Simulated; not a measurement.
A free-standing Janus 2H monolayer of CaClI was relaxed with 4 functionals in a PAW code, cell and atoms free, the symmetry of the start kept (meshes: PBE 12×12×1, r2SCAN 6×6×1, PBEsol 6×6×1, LDA 6×6×1). (Calculated; spin-unpolarised; the phase may be known or hypothetical.)

The LDA result:
```xyz
3
Lattice="4.0091 0.0000 0.0000 -2.0046 3.4720 0.0000 0.0000 0.0000 31.2118" Properties=species:S:1:pos:R:3 pbc="T T F"
Ca    0.0000    2.3147    9.1793
Cl    2.0046    1.1573   10.6515
I     2.0046    1.1573    7.1692
```
Periodic in the plane only; c spans the vacuum.

The sheet's in-plane cell has a = 4.009 Å, b = 4.009 Å (γ = 120.0°), and its outermost atoms lie 3.48 Å apart along the normal. Ca is surrounded by 3 Cl at 2.74 Å and 3 I at 3.07 Å; Cl is surrounded by 3 Ca at 2.74 Å; I is surrounded by 3 Ca at 3.07 Å.

(1) How does the cell change with PBEsol?

(2) What lattice does PBE give?

(3) Held at the r2SCAN cell, what mean stress do LDA and PBE find, and does its sign point to their own minimum?

Results:

(1) a = 4.083 Å; the area differs by +3.7 % from LDA's. Ca has 3 Cl at 2.79 Å and 3 I at 3.11 Å; Cl has 3 Ca at 2.79 Å; I has 3 Ca at 3.11 Å.

(2) a = 4.163 Å; the area differs by +7.8 % from LDA's. Around Ca lie 3 Cl at 2.83 Å and 3 I at 3.16 Å; around Cl lie 3 Ca at 2.83 Å; around I lie 3 Ca at 3.16 Å.

(3) Yes. LDA -1.67 N/m, and its relaxed area is -6.5 % from r2SCAN's; PBE +0.25 N/m, and its relaxed area is +0.9 % from r2SCAN's. Compression counts positive, so a positive stress asks for a larger cell.

Wall times with 3 atoms in the input: LDA single point, 12 s; PBE band structure, 18 s; LDA relaxation, 24 s; PBEsol relaxation, 26 s; PBE relaxation, 68 s; r2SCAN relaxation, 69 s. They ran on 4 threads of Intel Xeon at 2.5 GHz (Skylake/Cascade Lake). Launch command: `dft run input.yaml --threads 4 --pin off --max-ram 5529MiB --backend cpu --events-out ev --progress --plain --runs-dir out`. This isn't a like-for-like benchmark. The hosts were shared with other jobs. The program was a development build.
